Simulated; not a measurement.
## Structure relaxation of V3Sb

The calculation used DFT PBE, scalar-relativistic, plane waves, PAW. Cutoff 420 eV, Γ-centred k mesh, Gaussian smearing, no spin polarisation in the final step.

V3Sb was placed on the Li3N structure type (P6/mmm, No. 191), with Sb in place of N, V in place of Li, at a guessed volume.

```
V Sb
1.0
     4.03941    0.00000    0.00000
    -2.01970    3.49823    0.00000
     0.00000    0.00000    4.26317
V Sb
3 1
Direct
  0.00000 0.00000 0.50000
  0.33333 0.66667 0.00000
  0.66667 0.33333 0.00000
  0.00000 0.00000 0.00000
```

Steps on the 6×6×4 mesh (4 atoms). 9 of 9 steps are shown, and the free energy counts from the last. Trial steps that were taken back and renewals of the plane-wave basis can be among the rows.

```
step  ΔF (meV/atom) V (Å³/atom) P (GPa)
   1         1235.5        15.06    78.91
   2          542.2        16.91    42.79
   3          151.7        19.07    16.93
   4           39.5        21.09     1.46
   5           38.6        21.34    -0.12
   6            5.4        21.34     2.63
   7            0.5        21.78     0.65
   8            0.2        21.92     0.05
   9            0.0        21.92     0.03
```

A final relaxation ran on a 12×12×10 mesh. The relaxed crystal, P6/mmm (No. 191):

```cif
data_structure
_symmetry_space_group_name_H-M 'P6/mmm'
_symmetry_Int_Tables_number 191
_cell_length_a 4.5052
_cell_length_b 4.5052
_cell_length_c 4.9937
_cell_angle_alpha 90.000
_cell_angle_beta 90.000
_cell_angle_gamma 120.000
_cell_volume 87.78
loop_
_atom_site_label
_atom_site_type_symbol
_atom_site_symmetry_multiplicity
_atom_site_Wyckoff_symbol
_atom_site_fract_x
_atom_site_fract_y
_atom_site_fract_z
_atom_site_occupancy
V1 V 1 b 0.00000 0.00000 0.50000 1
V2 V 2 c 0.33333 0.66667 0.00000 1
Sb1 Sb 1 a 0.00000 0.00000 0.00000 1
```

```yaml
Volume_per_atom: 21.94 Å³
Density: 5.19 g/cm³
Energy_over_the_elements: 1.25 eV/atom
Gap_on_the_12×12×10_mesh: 0 eV (a metal)
```

Formation energies are uncorrected and refer to the elements' standard structures at the same level.

The final run used a 12×12×10 mesh on its 4-atom cell and 0.10 eV smearing. For metals, differences of a few meV/atom aren't resolved. Spin–orbit coupling is left out.

Symmetry constrained the relaxation, so the result can be a saddle point.

Cost: 3 runs of about 1.9 core-minutes in all, on Arm Neoverse V1 (shared hosts).